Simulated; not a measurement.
Theory: DFT PBE, scalar-relativistic, plane waves, PAW. All cells share a 420 eV cutoff and Γ-centred k meshes spaced at most about 0.3 Å⁻¹ (about 0.25 or finer for metals, 2π included). No spin polarisation.

Temperature and zero-point effects are left out.

Task: Order these relaxed structures of Hf2TaO3 by energy, lowest first, with the energy over the lowest of them.
A.

```cif
data_structure
_symmetry_space_group_name_H-M 'R-3m:H'
_symmetry_Int_Tables_number 166
_cell_length_a 5.2866
_cell_length_b 5.2866
_cell_length_c 11.5304
_cell_angle_alpha 90.000
_cell_angle_beta 90.000
_cell_angle_gamma 120.000
_cell_volume 279.08
loop_
_atom_site_label
_atom_site_type_symbol
_atom_site_symmetry_multiplicity
_atom_site_Wyckoff_symbol
_atom_site_fract_x
_atom_site_fract_y
_atom_site_fract_z
_atom_site_occupancy
Hf1 Hf 6 c 0.33333 0.66667 0.45040 1
Ta1 Ta 3 b 0.33333 0.66667 0.16667 1
O1 O 9 e 0.50000 0.50000 0.00000 1
```

B.

```cif
data_structure
_symmetry_space_group_name_H-M 'P-4m2'
_symmetry_Int_Tables_number 115
_cell_length_a 3.0096
_cell_length_b 3.0096
_cell_length_c 8.8220
_cell_angle_alpha 90.000
_cell_angle_beta 90.000
_cell_angle_gamma 90.000
_cell_volume 79.91
loop_
_atom_site_label
_atom_site_type_symbol
_atom_site_symmetry_multiplicity
_atom_site_Wyckoff_symbol
_atom_site_fract_x
_atom_site_fract_y
_atom_site_fract_z
_atom_site_occupancy
Hf1 Hf 2 g 0.50000 0.00000 0.66936 1
Ta1 Ta 1 b 0.50000 0.50000 0.00000 1
O1 O 2 g 0.50000 0.00000 0.40831 1
O2 O 1 a 0.00000 0.00000 0.00000 1
```

C.

```cif
data_structure
_symmetry_space_group_name_H-M 'P4mm'
_symmetry_Int_Tables_number 99
_cell_length_a 3.0075
_cell_length_b 3.0075
_cell_length_c 8.5737
_cell_angle_alpha 90.000
_cell_angle_beta 90.000
_cell_angle_gamma 90.000
_cell_volume 77.55
loop_
_atom_site_label
_atom_site_type_symbol
_atom_site_symmetry_multiplicity
_atom_site_Wyckoff_symbol
_atom_site_fract_x
_atom_site_fract_y
_atom_site_fract_z
_atom_site_occupancy
Hf1 Hf 1 a 0.00000 0.00000 0.95400 1
Hf2 Hf 1 b 0.50000 0.50000 0.58625 1
Ta1 Ta 1 b 0.50000 0.50000 0.25800 1
O1 O 1 a 0.00000 0.00000 0.64891 1
O2 O 1 a 0.00000 0.00000 0.20170 1
O3 O 1 b 0.50000 0.50000 0.85114 1
```

Result: C (0 meV/atom), B (204 meV/atom), A (513 meV/atom). Forms: C P4mm; B P-4m2; A R-3m. Counting O atoms around Hf and Ta (those within 1.25 times the shortest such distance or 1.15 times the sum of covalent radii, 1.27 where that leaves under three; a plus sign parts nearer from farther groups; a slash parts the counts of unlike sites): C has Hf 5/5+1, Ta 4; B has Hf 5, Ta 4; A has Hf 3, Ta 6. All come from invented guesses.

These runs have no spin–orbit coupling, which can matter for Hf and Ta. In P4mm, P-4m2, R-3m an odd number of electrons in the primitive cell allows no gap without spin; a larger cell or a magnetic state could open one. A magnetic state wasn't ruled out in cells without spin, among them P4mm, P-4m2, R-3m. Cells relaxed within their symmetry can be saddle points. Some types were kept out of the candidates beforehand, so the set may lack a known form.
